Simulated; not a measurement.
**Ga (diamond type): a single-point run**

Wanted: a converged single-point run for Ga (diamond type), and a check of what comes out. The structure is shown as the input types it.

Method: DFT, PBEsol, PAW with the program's default frozen-core files, scalar-relativistic.

1 further run of the same task is left out (it didn't finish). Runs told in other sessions of the task aren't counted.

## (1) The system as given

The structure is cubic, space group Fd-3m (No. 227). Conventional cell: a = 5.066 Å, b = 5.066 Å, c = 5.066 Å, α = 90.00°, β = 90.00°, γ = 90.00°. Ga (site symmetry -43m) is surrounded by 4 Ga at 2.19 Å.

Structure file:

```cif
data_structure
_symmetry_space_group_name_H-M 'P 1'
_symmetry_Int_Tables_number 1
_cell_length_a 3.5820
_cell_length_b 3.5820
_cell_length_c 3.5820
_cell_angle_alpha 60.000
_cell_angle_beta 60.000
_cell_angle_gamma 60.000
_cell_volume 32.50
loop_
_atom_site_label
_atom_site_type_symbol
_atom_site_fract_x
_atom_site_fract_y
_atom_site_fract_z
_atom_site_occupancy
Ga1 Ga 0.87500 0.87500 0.87500 1
Ga2 Ga 0.12500 0.12500 0.12500 1
```

## (2) The run

input.yaml reads:

```yaml
crystal:
  lattice:
    - [0.0, 2.5328341807, 2.5328341807]
    - [2.5328341807, 0.0, 2.5328341807]
    - [2.5328341807, 2.5328341807, 0.0]
  atoms:
    - { symbol: Ga, position: [-0.125, -0.125, -0.125] }
    - { symbol: Ga, position: [0.125, 0.125, 0.125] }
kpoints:
  mp_grid: { grid: [13, 13, 13] }
scf:
  occupations: { method: fermi_dirac, width: 0.08 }
  convergence: { dr2_threshold: -1.0e-06 }
  max_iter: 80
hamiltonian:
  xc: pbesol
  pseudopotentials: { kind: paw }
output:
  forces: true
  stress: true
  eigenvalues: true
  populations: true
```

The run is started by

```sh
$ dft run input.yaml --threads 1 --pin off --max-ram 2048MiB --backend cpu --events-out ev --progress --plain --runs-dir out
```

What happens when this is run?

The program refused the input before any cycle. Its message: «invalid value for `scf.convergence.dr2_threshold`: must be finite and > 0; got -0.000001 eV»

The suspect setting: scf.convergence.dr2_threshold is -1.0e-06. A value lies outside the range that the key allows.

Remedy: delete scf.convergence.dr2_threshold (the default then holds).
